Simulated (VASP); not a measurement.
# SiC in VASP: relaxation of the atoms with PBE

Aim: the relaxation of the atoms of SiC with PBE.

Everything below comes from runs of VASP 6.6.1. Logs are shortened: lines on timing, memory, paths and dates and some standing lists are left out, and cuts for length are marked.

## Step 1: The slab as given

The cell holds a slab with vacuum, 18 atoms: a = 3.083 Å, b = 4.360 Å, c = 26.332 Å, α = 90.00°, β = 90.00°, γ = 90.00°.

## Step 2: Relaxation of the atoms, PBE

INCAR

```
SYSTEM = SiC
  PREC = Accurate
  ENCUT = 420
  EDIFF = 1E-6
  ISMEAR = 0
  SIGMA = 0.05
  LREAL = .FALSE.
  LASPH = .TRUE.
  NELM = 100
  ALGO = Normal
  ISIF = 2
  LWAVE = .FALSE.
  LCHARG = .FALSE.
  GGA = PE
  IBRION = 2
  NSW = 60
  EDIFFG = -0.01
```

KPOINTS

```
regular mesh
0
G
  6 5 1
  0 0 0
```

POSCAR

```
SiC
1.0
    3.0829855660      0.0000000000      0.0000000000
    0.0000000000      4.3600000000      0.0000000000
    0.0000000000      0.0000000000     26.3319422639
Si C
9 9
Direct
    0.0000000000      0.0000000000      0.2658368278
    0.5000000000      0.5000000000      0.3243776208
    0.0000000000      0.0000000000      0.3829184139
    0.5000000000      0.5000000000      0.4414592069
    0.0000000000      0.0000000000      0.5000000000
    0.5000000000      0.5000000000      0.5585407931
    0.0000000000      0.0000000000      0.6170815861
    0.5000000000      0.5000000000      0.6756223792
    0.0000000000      0.0000000000      0.7341631722
    0.5000000000      0.2500000000      0.2658368278
    0.0000000000      0.7500000000      0.3243776208
    0.5000000000      0.2500000000      0.3829184139
    0.0000000000      0.7500000000      0.4414592069
    0.5000000000      0.2500000000      0.5000000000
    0.0000000000      0.7500000000      0.5585407931
    0.5000000000      0.2500000000      0.6170815861
    0.0000000000      0.7500000000      0.6756223792
    0.5000000000      0.2500000000      0.7341631722
```

Potentials or basis: VASP PAW PBE potentials, release 64 (Si, C).

On the command line:

```console
$ cat potpaw_PBE.64/Si/POTCAR potpaw_PBE.64/C/POTCAR > POTCAR
$ mpirun -np 1 vasp_std > vasp.out
```

OUTCAR:

```text
SYSTEM = SiC
   PREC = Accurate
   ENCUT = 420
   EDIFF = 1E-6
   ISMEAR = 0
   LREAL = .FALSE.
   LASPH = .TRUE.
   NELM = 100
   ISIF = 2
   GGA = PE
   IBRION = 2
   NSW = 60
   EDIFFG = -0.01

 ion  position               nearest neighbor table
   1  0.000  0.000  0.266-  11 1.89  10 1.89  10 1.89   2 3.08   2 3.08   2 3.08   2 3.08   3 3.08

   2  0.500  0.500  0.324-  10 1.89  11 1.89  11 1.89  12 1.89   1 3.08   1 3.08   1 3.08   1 3.08
                             4 3.08   3 3.08   3 3.08   3 3.08   3 3.08
   3  0.000  0.000  0.383-  13 1.89  12 1.89  12 1.89  11 1.89   4 3.08   4 3.08   4 3.08   4 3.08
                             5 3.08   1 3.08   2 3.08   2 3.08   2 3.08   2 3.08
   4  0.500  0.500  0.441-  12 1.89  13 1.89  13 1.89  14 1.89   3 3.08   3 3.08   3 3.08   3 3.08
                             2 3.08   5 3.08   5 3.08   5 3.08   5 3.08   6 3.08
   5  0.000  0.000  0.500-  14 1.89  14 1.89  15 1.89  13 1.89   3 3.08   7 3.08   6 3.08   4 3.08
                             6 3.08   4 3.08   6 3.08   4 3.08   4 3.08   6 3.08
   6  0.500  0.500  0.559-  16 1.89  15 1.89  15 1.89  14 1.89   7 3.08   7 3.08   7 3.08   7 3.08
                             8 3.08   5 3.08   5 3.08   5 3.08   5 3.08   4 3.08
   7  0.000  0.000  0.617-  15 1.89  16 1.89  16 1.89  17 1.89   6 3.08   6 3.08   6 3.08   6 3.08
                             9 3.08   5 3.08   8 3.08   8 3.08   8 3.08   8 3.08
   8  0.500  0.500  0.676-  18 1.89  17 1.89  17 1.89  16 1.89   9 3.08   9 3.08   9 3.08   9 3.08
                             6 3.08   7 3.08   7 3.08   7 3.08   7 3.08
   9  0.000  0.000  0.734-  17 1.89  18 1.89  18 1.89   8 3.08   8 3.08   8 3.08   8 3.08   7 3.08

  10  0.500  0.250  0.266-   2 1.89   1 1.89   1 1.89
  11  0.000  0.750  0.324-   1 1.89   2 1.89   2 1.89   3 1.89
  12  0.500  0.250  0.383-   4 1.89   3 1.89   3 1.89   2 1.89
  13  0.000  0.750  0.441-   3 1.89   4 1.89   4 1.89   5 1.89
  14  0.500  0.250  0.500-   5 1.89   5 1.89   6 1.89   4 1.89
  15  0.000  0.750  0.559-   7 1.89   6 1.89   6 1.89   5 1.89
  16  0.500  0.250  0.617-   6 1.89   7 1.89   7 1.89   8 1.89
  17  0.000  0.750  0.676-   9 1.89   8 1.89   8 1.89   7 1.89
  18  0.500  0.250  0.734-   8 1.89   9 1.89   9 1.89

  LATTYP: Found a simple orthorhombic cell.
 ALAT       =     3.0829855660
 B/A-ratio  =     1.4142135624
 C/A-ratio  =     8.5410527231

  Lattice vectors:

 A1 = (   3.0829855660,   0.0000000000,   0.0000000000)
 A2 = (   0.0000000000,   4.3600000000,   0.0000000000)
 A3 = (   0.0000000000,   0.0000000000,  26.3319422639)

Analysis of symmetry for initial positions (statically):
=====================================================================
 Subroutine PRICEL returns:
 Original cell was already a primitive cell.

 Routine SETGRP: Setting up the symmetry group for a
 simple orthorhombic supercell.

 Subroutine GETGRP returns: Found  4 space group operations
 (whereof  4 operations were pure point group operations)
 out of a pool of  8 trial point group operations.

The static configuration has the point symmetry C_2v.

Analysis of symmetry for dynamics (positions and initial velocities):
=====================================================================
 Subroutine PRICEL returns:
 Original cell was already a primitive cell.

 Routine SETGRP: Setting up the symmetry group for a
 simple orthorhombic supercell.

 Subroutine GETGRP returns: Found  4 space group operations
 (whereof  4 operations were pure point group operations)
 out of a pool of  8 trial point group operations.

The dynamic configuration has the point symmetry C_2v.

 Subroutine INISYM returns: Found  4 space group operations
 (whereof  4 operations are pure point group operations),
 and found     1 'primitive' translations

----------------------------------------------------------------------------------------

                                     Primitive cell

  volume of cell :     353.9492

  direct lattice vectors                    reciprocal lattice vectors
     3.082985566  0.000000000  0.000000000     0.324360909  0.000000000  0.000000000
     0.000000000  4.360000000  0.000000000     0.000000000  0.229357798  0.000000000
     0.000000000  0.000000000 26.331942264     0.000000000  0.000000000  0.037976690

  length of vectors
     3.082985566  4.360000000 26.331942264     0.324360909  0.229357798  0.037976690

  position of ions in fractional coordinates (direct lattice)
     0.000000000  0.000000000  0.265836828
     0.500000000  0.500000000  0.324377621
     0.000000000  0.000000000  0.382918414
     0.500000000  0.500000000  0.441459207
     0.000000000  0.000000000  0.500000000
     0.500000000  0.500000000  0.558540793
[... 10 lines left out ...]
     0.000000000  0.750000000  0.675622379
     0.500000000  0.250000000  0.734163172

  ion indices of the primitive-cell ions
   primitive index   ion index
                 1           1
[... 32 lines left out ...]

  Length of vectors
     0.054060151  0.045871560  0.037976690

  Shift w.r.t. Gamma in fractional coordinates (k-lattice)
     0.000000000  0.000000000  0.000000000

 Subroutine IBZKPT returns following result:
 ===========================================

 Found     12 irreducible k-points:

 Following reciprocal coordinates:
            Coordinates               Weight
  0.000000  0.000000  0.000000      1.000000
  0.166667  0.000000  0.000000      2.000000
  0.333333  0.000000  0.000000      2.000000
  0.500000  0.000000  0.000000      1.000000
  0.000000  0.200000  0.000000      2.000000
  0.166667  0.200000  0.000000      4.000000
  0.333333  0.200000  0.000000      4.000000
  0.500000  0.200000  0.000000      2.000000
  0.000000  0.400000  0.000000      2.000000
  0.166667  0.400000  0.000000      4.000000
  0.333333  0.400000  0.000000      4.000000
  0.500000  0.400000  0.000000      2.000000
   k-points           NKPTS =     12   k-points in BZ     NKDIM =     12   number of bands    NBANDS=     46
   number of dos      NEDOS =    301   number of ions     NIONS =     18
   total plane-waves  NPLWV = 129600
   dimension x,y,z NGX =    24 NGY =   30 NGZ =  180
   dimension x,y,z NGXF=    48 NGYF=   60 NGZF=  360
   ions per type =               9   9
   NGX,Y,Z   is equivalent  to a cutoff of  12.94, 11.44, 11.36 a.u.
   NGXF,Y,Z  is equivalent  to a cutoff of  25.88, 22.88, 22.73 a.u.
 SYSTEM =  SiC
   PREC   = accura    normal or accurate (medium, high low for compatibility)
   ISTART =      0    job   : 0-new  1-cont  2-samecut
   ICHARG =      2    charge: 1-file 2-atom 10-const
   ISPIN  =      1    spin polarized calculation?
   LNONCOLLINEAR =      F non collinear calculations
   LSORBIT =      F    spin-orbit coupling
   LASPH  =      T    aspherical Exc in radial PAW
   ENCUT  =  420.0 eV  30.87 Ry    5.56 a.u.   5.15  7.29 44.00*2*pi/ulx,y,z
   NELM   =    100;   NELMIN=  2; NELMDL= -5     # of ELM steps
   EDIFF  = 0.1E-05   stopping-criterion for ELM
   LREAL  =      F    real-space projection
   EDIFFG = -.1E-01   stopping-criterion for IOM
   NSW    =     60    number of steps for IOM
   IBRION =      2    ionic relax: 0-MD 1-quasi-New 2-CG
   NFREE  =      1    steps in history (QN), initial steepest desc. (CG)
   ISIF   =      2    stress and relaxation
   ISYM   =      2    0-nonsym 1-usesym 2-fastsym
   POTIM  = 0.5000    time-step for ionic-motion
   TEBEG  =    0.0;   TEEND  =   0.0 temperature during run
   PSTRESS=    0.0 pullay stress
   NELECT =      72.0000    total number of electrons
   NUPDOWN=      -1.0000    fix difference up-down
   EMIN   =  10.00;   EMAX   =-10.00  energy-range for DOS
   EFERMI =   0.00;   METHOD = LEGACY
   ISMEAR =     0;   SIGMA  =   0.05  broadening in eV -4-tet -1-fermi 0-gaus
   EFERMI_NEDOS =   21; number of points for ismear=-14 and -15
   IALGO  =     38    algorithm
   IMIX   =      4    mixing-type and parameters
     AMIX     =   0.40;   BMIX     =  1.00
     AMIX_MAG =   1.60;   BMIX_MAG =  1.00
  volume/ion in A,a.u.               =      19.66       132.70
  Fermi-wavevector in a.u.,A,eV,Ry     =   0.962806  1.819439 12.612533  0.926995
  Thomas-Fermi vector in A             =   2.092297
   LORBIT       =      0    0 simple, 1 ext, 2 COOP (PROOUT), +10 PAW based schemes
   GGA     = PE    functional components
   LHFCALC =     F    Hartree Fock is set to
   AEXX    =    0.0000 exact exchange contribution
   IVDW    =     0    specifies the selected vdW correction
   LEPSILON=     F    determine dielectric tensor
   LRPA    =     F    only Hartree local field effects (RPA)
 conjugate gradient relaxation of ions
 non-spin polarized calculation
 Gauss-broadening in eV      SIGMA  =   0.05
  energy-cutoff  :      420.00
  volume of cell :      353.95
 maximum number of plane-waves:      6968
 NGX is ok and might be reduce to    24
   NGX = 11   NGY = 15   NGZ = 89

--------------------------------------- Ionic step        1  -------------------------------------------

 number of electron      71.9999991 magnetization

 Free energy of the ion-electron system (eV)
  ---------------------------------------------------
  ext. energy  EPLUGINS =         0.00000000
  ---------------------------------------------------
  free energy    TOTEN  =      -129.33305885 eV

  energy without entropy =     -129.33036213  energy(sigma->0) =     -129.33171049

------------------------ aborting loop because EDIFF is reached ----------------------------------------

  FORCE on cell =-STRESS in cart. coord.  units (eV):
  Direction    XX          YY          ZZ          XY          YZ          ZX
  --------------------------------------------------------------------------------------
  -------------------------------------------------------------------------------------
  Total       -0.7671097     -4.7043352     -1.6354410      0.0000000      0.0000000      0.0000000
  in kB       -3.4723796    -21.2945256     -7.4029459      0.0000000      0.0000000      0.0000000
  external PRESSURE =     -10.7232837 kB  Pullay stress =       0.0000000 kB
[... 137 lines left out ...]
  FREE ENERGIE OF THE ION-ELECTRON SYSTEM (eV)
  ---------------------------------------------------
  free  energy   TOTEN  =      -130.3092479188 eV

  energy  without entropy=     -130.3092450961  energy(sigma->0) =     -130.30924651

[... ionic steps 4 to 17 ...]

--------------------------------------- Ionic step       18  -------------------------------------------

 number of electron      71.9999996 magnetization

------------------------ aborting loop because EDIFF is reached ----------------------------------------
[... 99 lines left out ...]
--------------------------------------- Ionic step       20  -------------------------------------------

 number of electron      71.9999996 magnetization

 Free energy of the ion-electron system (eV)
  ---------------------------------------------------
  ext. energy  EPLUGINS =         0.00000000
  ---------------------------------------------------
  free energy    TOTEN  =      -130.60349559 eV

  energy without entropy =     -130.60349365  energy(sigma->0) =     -130.60349462

 E-fermi :   2.0609     XC(G=0):  -6.6228

 val. band max:        1.9234703629   @ k =   0.5000   0.4000   0.0000
 cond. band min:       2.1922112990   @ k =   0.5000   0.0000   0.0000
 fundamental gap:      0.2687409362
 Fermi energy:         2.0608769500

 k-point     1 :       0.0000    0.0000    0.0000
  band No.  band energies     occupation
      1     -13.8464      2.00000
      2     -13.5021      2.00000
      3     -12.8855      2.00000
      4     -11.9514      2.00000
      5     -10.7790      2.00000
      6      -9.7270      2.00000
[... 622 lines left out ...]
  FREE ENERGIE OF THE ION-ELECTRON SYSTEM (eV)
  ---------------------------------------------------
  free  energy   TOTEN  =      -130.6034955860 eV

  energy  without entropy=     -130.6034936507  energy(sigma->0) =     -130.60349462

 reached required accuracy - stopping structural energy minimisation
```

Wall time 23 min (1 thread of Intel Xeon 6975P-C (Granite Rapids), shared host); peak memory 0.41 GiB.

Results:

| Property | Result |
| --- | --- |
| Free energy | -130.6035 eV |
| Energy gained by relaxing | 70.6 meV/atom |
| Ionic steps | 20 |
| Largest force after relaxing | 0.007 eV/Å |
| Band gap on the k mesh | 0.27 eV, indirect (least direct gap 0.53 eV) |

Forces in eV/Å, atoms in the order of the input:
```
Si   0.000  0.002  0.002
Si   0.000 -0.002  0.003
Si   0.000 -0.004  0.005
Si   0.000 -0.001  0.002
Si   0.000  0.004  0.000
Si   0.000 -0.001 -0.002
Si   0.000 -0.004 -0.005
Si   0.000 -0.002 -0.003
Si   0.000  0.002 -0.002
C    0.000  0.001  0.007
C    0.000 -0.003 -0.001
C    0.000  0.004 -0.001
C    0.000  0.000 -0.001
C    0.000  0.000  0.000
C    0.000  0.000  0.001
C    0.000  0.004  0.001
C    0.000 -0.003  0.001
C    0.000  0.001 -0.007
```

Step by step:
```tsv
step	energy change (eV)	largest force (eV/Å)	pressure (GPa)
1	0.0000	3.3059	-1.07
2	-0.9685	1.5791	0.21
3	-0.9762	1.6090	0.35
4	-1.2261	0.4918	0.76
5	-1.2261	0.4960	0.76
6	-1.2527	0.3646	0.76
7	-1.2566	0.2756	0.75
8	-1.2637	0.1472	0.75
9	-1.2637	0.1394	0.75
10	-1.2666	0.0612	0.77
11	-1.2667	0.0763	0.77
12	-1.2683	0.0586	0.79
13	-1.2690	0.0840	0.82
14	-1.2701	0.0394	0.83
15	-1.2702	0.0446	0.83
16	-1.2704	0.0174	0.83
17	-1.2704	0.0149	0.83
18	-1.2704	0.0121	0.82
19	-1.2704	0.0139	0.82
20	-1.2704	0.0068	0.82
```

Final structure:
```cif
data_structure
_symmetry_space_group_name_H-M 'P 1'
_symmetry_Int_Tables_number 1
_cell_length_a 3.0830
_cell_length_b 4.3600
_cell_length_c 26.3319
_cell_angle_alpha 90.000
_cell_angle_beta 90.000
_cell_angle_gamma 90.000
_cell_volume 353.95
loop_
_atom_site_label
_atom_site_type_symbol
_atom_site_fract_x
_atom_site_fract_y
_atom_site_fract_z
_atom_site_occupancy
Si1 Si 0.00000 0.04425 0.27380 1
Si2 Si 0.50000 0.49434 0.32116 1
Si3 Si 0.00000 0.99737 0.38262 1
Si4 Si 0.50000 0.49460 0.44094 1
Si5 Si 0.00000 0.99592 0.50000 1
Si6 Si 0.50000 0.49460 0.55906 1
Si7 Si 0.00000 0.99737 0.61738 1
Si8 Si 0.50000 0.49434 0.67884 1
Si9 Si 0.00000 0.04425 0.72620 1
C1 C 0.50000 0.24038 0.26433 1
C2 C 0.00000 0.73946 0.32273 1
C3 C 0.50000 0.24817 0.38197 1
C4 C 0.00000 0.74532 0.44111 1
C5 C 0.50000 0.24627 0.50000 1
C6 C 0.00000 0.74532 0.55889 1
C7 C 0.50000 0.24817 0.61803 1
C8 C 0.00000 0.73946 0.67727 1
C9 C 0.50000 0.24038 0.73567 1
```

Levels at points of the mesh, in eV from the valence-band top:
| k point | band 34 | band 35 | band 36 | band 37 | band 38 | band 39 |
| --- | --- | --- | --- | --- | --- | --- |
| (0.00, 0.00, 0.00) | -0.55 | -0.41 | -0.34 | 1.25 | 1.90 | 2.73 |
| (0.50, 0.00, 0.00) | -2.29 | -0.37 | -0.26 | 0.27 | 0.38 | 1.32 |

Caveat: the cutoff is under 1.25 times the usual one of these potentials, so pressure, stress and relaxed cells hold a basis-set (Pulay) error.
